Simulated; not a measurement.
# KRu4O8: a short molecular-dynamics run

What does KRu4O8 do over 20 steps of 1 fs at constant energy, with velocities drawn for 2000 K? The cell is a slab of 13 atoms, taken as it stands, without a relaxation.

All numbers below are computed with an electronic-structure code (DFT PBEsol+U, plane waves, PAW, scalar-relativistic, no spin polarisation).

**1. Starting point**

The cell holds 13 atoms (KO8Ru4): a = 3.173 Å, b = 7.250 Å, c = 19.275 Å, α = 90.00°, β = 90.00°, γ = 77.40°.

Coordinates:

```xyz
13
Lattice="3.1733 0.0000 0.0000 1.5821 7.0751 0.0000 0.0000 0.0000 19.2750" Properties=species:S:1:pos:R:3 pbc="T T T"
O     3.1577    2.7291    5.1231
O     1.5262    2.0543    2.8553
O     3.1858    4.3462    2.2247
O     1.5343    4.9820    4.5060
K     3.1214    7.0480    0.1657
Ru    3.1409    1.3132    3.7752
Ru    1.5414    3.4003    1.4797
Ru    3.1277    5.7888    3.6165
Ru    1.5034    3.7000    5.9671
O     1.5319    6.7187    2.6737
O     3.0478    4.6661    6.9078
O     1.5518    0.3790    4.8711
O     3.0796    2.4277    0.5214
```

**2. Molecular dynamics**

The input, input.yaml:

```yaml
crystal:
  lattice:
    - [3.173259, 0.0, 0.0]
    - [1.582069, 7.075062, 0.0]
    - [0.0, 0.0, 19.274978]
  atoms:
    - { symbol: O, position: [0.802775, 0.385729, 0.265792] }
    - { symbol: O, position: [0.336194, 0.290358, 0.148134] }
    - { symbol: O, position: [0.697694, 0.614301, 0.115421] }
    - { symbol: O, position: [0.132448, 0.704166, 0.233776] }
    - { symbol: K, position: [0.487004, 0.996176, 0.008597] }
    - { symbol: Ru, position: [0.897274, 0.185608, 0.195862] }
    - { symbol: Ru, position: [0.246121, 0.480603, 0.076768] }
    - { symbol: Ru, position: [0.577716, 0.818191, 0.187626] }
    - { symbol: Ru, position: [0.213044, 0.522958, 0.309576] }
    - { symbol: O, position: [0.009287, 0.949631, 0.138713] }
    - { symbol: O, position: [0.631668, 0.659507, 0.358381] }
    - { symbol: O, position: [0.462326, 0.053569, 0.252714] }
    - { symbol: O, position: [0.7994, 0.34314, 0.027052] }
kpoints:
  mp_grid: { grid: [5, 2, 1] }
magnetization:
  spin_polarized: false
scf:
  occupations: { method: fermi_dirac, width: 0.1 }
hamiltonian:
  pseudopotentials: { kind: paw }
  xc: pbesol
  hubbard: { sites: [{ species: Ru, l: d, u_eff: 3.0 }], double_counting: fll }
basis:
  ecutwfc: 420
md:
  timestep: 1.0
  n_steps: 20
  ensemble: nve
  temperature: 2000.0
  initial_velocities: maxwell_boltzmann
  seed: 105248
```

Run with:

```console
dft run input.yaml --threads 2 --pin off --max-ram 2560MiB --backend cpu --events-out ev --progress --plain --runs-dir out
```

What does the calculation give? Wanted: temperature, first and last step; temperature, second half; potential energy, second half; largest change of the total energy; mean square displacement, second half.

As calculated:

| quantity | value |
| --- | --- |
| length | 20 steps of 1 fs |
| temperature, first and last step | 2000 and 1499 K |
| temperature, second half | mean 1666 K, from 1499 to 1801 K |
| potential energy, second half | +40 meV/atom from the start |
| largest change of the total energy | 0.08 meV/atom |
| mean square displacement, second half | O 0.050, K 0.026, Ru 0.012 Å² |

The temperature starts at 2000 K and averages 1666 K in the second half, where it still falls, from 1801 to 1499 K. The total energy strays from its start by at most 0.08 meV/atom, under 0.1 % of the mean kinetic energy, which is good for a step of 1 fs. The farthest move is 0.35 Å, against a mean nearest distance of 2.0 Å at the start: no atom has changed site so far. Settings off the usual here: hamiltonian.hubbard, hamiltonian.xc. Averages from a run of 20 fs with 13 atoms are rough.

Timing: the run behind this (13 atoms in its input) took 2.1 min on 2 threads of Intel Xeon Platinum 8488C (Sapphire Rapids). The host was shared, so the time is rough. The program was a development build.
